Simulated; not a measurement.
## Ga-71 NMR of the central transition in KGaH4

Cell: an entry of the Crystallography Open Database (COD), ions relaxed with PBE at fixed cell.

Space group Pnma (No. 62); a = 8.9870, b = 5.6130, c = 7.2620 Å.

| site | Wyckoff | site symmetry | x | y | z |
| --- | --- | --- | --- | --- | --- |
| K | 4c | .m. | 0.1813 | 0.2500 | 0.1625 |
| Ga | 4c | .m. | 0.5635 | 0.2500 | 0.8082 |
| H9 | 4c | .m. | 0.6914 | 0.2500 | 0.9605 |
| H13 | 8d | 1 | 0.4158 | 0.9811 | 0.3204 |
| H21 | 4c | .m. | 0.4005 | 0.2500 | 0.8934 |

One atom of each set is listed.

The numbers come from a DFT calculation (r2SCAN, plane waves and PAW, scalar-relativistic, 500 eV cutoff, Γ-centred 3×5×4 k-points, Fermi–Dirac smearing 0.02 eV).

Ga-71 has I = 3/2 and Q = 107.0 mb (Pyykkö 2018); at 23.5 T its Larmor frequency is ν₀ = 306.0 MHz. Only the quadrupole interaction is simulated: positions count from each site's isotropic chemical shift, and J coupling is left out, as are shift anisotropy and dipolar coupling, which fast spinning averages.

(1) Give C_Q, η, the quadrupolar product P_Q = |C_Q|(1 + η²/3)^½, the second-order isotropic shift and the breadth of the pattern (fast magic-angle spinning) for each Ga site.

Results:

(1) 

```tsv
site	first shell	C_Q (MHz)	η	P_Q (MHz)	δ_QIS (ppm)	breadth (kHz)
Ga	4 H at 1.59–1.61 Å	-4.94	0.45	5.11	-6.97	4.95
```

δ_QIS = −(ν_Q²/30ν₀²)[I(I+1) − 3/4](1 + η²/3) × 10⁶ ppm with ν_Q = 3|C_Q|/[2I(2I−1)]; it falls as 1/B₀² in ppm, and the breadth as 1/B₀ in kHz.

Cost: the run behind this (24 atoms in its input) needed 1.7 min of wall time on one thread of Arm Neoverse V1. Launch command: `dft run input.yaml --threads 1 --pin off --max-ram 3072MiB --backend cpu --events-out ev --progress --plain --runs-dir out`. The host was shared with other jobs. The program was a development build.
